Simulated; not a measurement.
Elastic constants of Ga2PN: input and output

Method: DFT PBE, scalar-relativistic, plane waves, PAW.

Launched with:
```bash
dft run input.yaml --threads 2 --pin off --max-ram 6144MiB --backend cpu --events-out ev --progress --plain --runs-dir out
```

Input (bare energies are in eV):
```yaml
crystal:
  lattice:
    - [3.5522942683, 0.0, 0.0]
    - [-1.7761471342, 3.0763770781, 0.0]
    - [0.0, 0.0, 5.9050803247]
  atoms:
    - { symbol: Ga, position: [0.0, 0.0, 0.4664905156] }
    - { symbol: Ga, position: [0.6666666667, 0.3333333333, 0.0382779593] }
    - { symbol: P, position: [0.0, 0.0, 0.8702876349] }
    - { symbol: "N", position: [0.6666666667, 0.3333333333, 0.3729438901] }
basis:
  ecutwfc: 420
kpoints:
  mp_grid: { grid: [12, 12, 8] }
hamiltonian:
  xc: pbe
scf:
  occupations: { method: fermi_dirac, width: 0.15 }
output:
  forces: true
  stress: true
  eigenvalues: true
elastic:
  mode: relaxed_ion
  amplitude: 0.005
  stencil: two_point
```

From the output:
```
--- Elastic constants: 3 strain directions × 2 members + reference (group order 6) ---
  dense FFT box of the reference and of every strained cell: 24×24×40
  strains applied: 11, 33, 23; error gains: componentwise 1.00 (the most a stress slope's error grows in a printed constant), spectral 1.41 (1 for all six strains in a standard setting)
  reference relaxed by the batch: 3 steps; max|allowed force component| 4.85e-4 eV/Å at the deck's positions, 3.36e-5 at the last accepted step, 3.35e-5 by the solve of record
  largest displacement 2.9e-5 Å; the constants are those of the deck's cell at these positions:
  atoms:
    - { symbol: Ga, position: [-3.7007601646059866e-17, 1.6749081092062184e-22, 0.4664952312955959] }
    - { symbol: Ga, position: [0.6666666666666666, 0.3333333333333333, 0.038278248217175626] }
    - { symbol: P, position: [-3.7007428527601866e-17, -5.627647071714631e-24, 0.8702874764538717] }
    - { symbol: N, position: [0.6666666666666666, 0.3333333333333333, 0.3729390439333566] }
  C = ∂σ_k/∂η_j (tension-positive GPa; Voigt order 11 22 33 23 13 12):
       168.103     67.611     50.368     -2.335      0.000      0.000
        67.611    168.103     50.368      2.335     -0.000      0.000
        50.376     50.376    232.473     -0.000      0.000      0.000
        -2.340      2.340      0.000     50.913     -0.000     -0.000
         0.000     -0.000     -0.000     -0.000     50.913     -2.340
        -0.000     -0.000     -0.000     -0.000     -2.335     50.246
  reference stress σ⁰ (GPa):      0.003      0.003     -0.007      0.000     -0.000      0.000
  C* (energy form; C + prestress term) asymmetry max|C*_kj − C*_jk| = 5.195e-3 GPa — a small one proves nothing (zero by symmetry where the batch's group is 432, −43m or m−3m); a large one is finite-difference/SCF noise where every solve ...
  moduli (Voigt/Reuss/Hill, GPa): K = 100.60/99.61/100.10   G = 57.10/54.71/55.90   E = 141.39   ν = 0.265
  mechanically stable: yes (min eigenvalue of sym C = 48.22 GPa)
  strain η (Voigt 11):  stress-route row diagonal C_11 = 168.10 GPa, energy-path curvature d²(F+E_count+ΔE)/dδ²/Ω₀ = 168.13 GPa
         δ    σ_11 (GPa) F (eV) n_scf n_hpsi n_pw
    -5.000e-3      -0.8494       -8706.4244503      10  143692   1282   relax 6 steps, max|allowed force component| 3.26e-6 eV/Å
     5.000e-3       0.8316       -8706.4244660      10  148748   1290   relax 5 steps, max|allowed force component| 5.55e-6 eV/Å
  strain η (Voigt 33):  stress-route row diagonal C_33 = 232.47 GPa, energy-path curvature d²(F+E_count+ΔE)/dδ²/Ω₀ = 232.52 GPa
         δ    σ_33 (GPa) F (eV) n_scf n_hpsi n_pw
    -5.000e-3      -1.1856       -8706.4241113       9   55180   1290   relax 4 steps, max|allowed force component| 2.78e-5 eV/Å
     5.000e-3       1.1391       -8706.4241624      10   57868   1290   relax 4 steps, max|allowed force component| 3.44e-5 eV/Å
  strain η (Voigt 23):  stress-route row diagonal C_44 = 50.91 GPa, energy-path curvature d²(F+E_count+ΔE)/dδ²/Ω₀ = 50.96 GPa
         δ    σ_23 (GPa) F (eV) n_scf n_hpsi n_pw
    -5.000e-3      -0.2551       -8706.4250471      10  160602   1290   relax 5 steps, max|allowed force component| 2.40e-5 eV/Å
     5.000e-3       0.2540       -8706.4250486       9  133505   1290   relax 5 steps, max|allowed force component| 2.55e-5 eV/Å
```

It took 11 min on 2 threads of Intel(R) Xeon(R) Platinum 8259CL CPU @ 2.50GHz (Skylake/Cascade Lake) (shared host), peak memory 0.87 GiB.

The cell was built by swapping an element in a database structure (itself possibly hypothetical) and relaxing; it need not be the stable form of this composition. In a metal, frequencies and elastic constants depend on the k mesh and the smearing, soft modes and shear constants most. Spin polarisation was left out, and a magnetic state may lie lower. A semilocal functional can close a gap that the real compound has.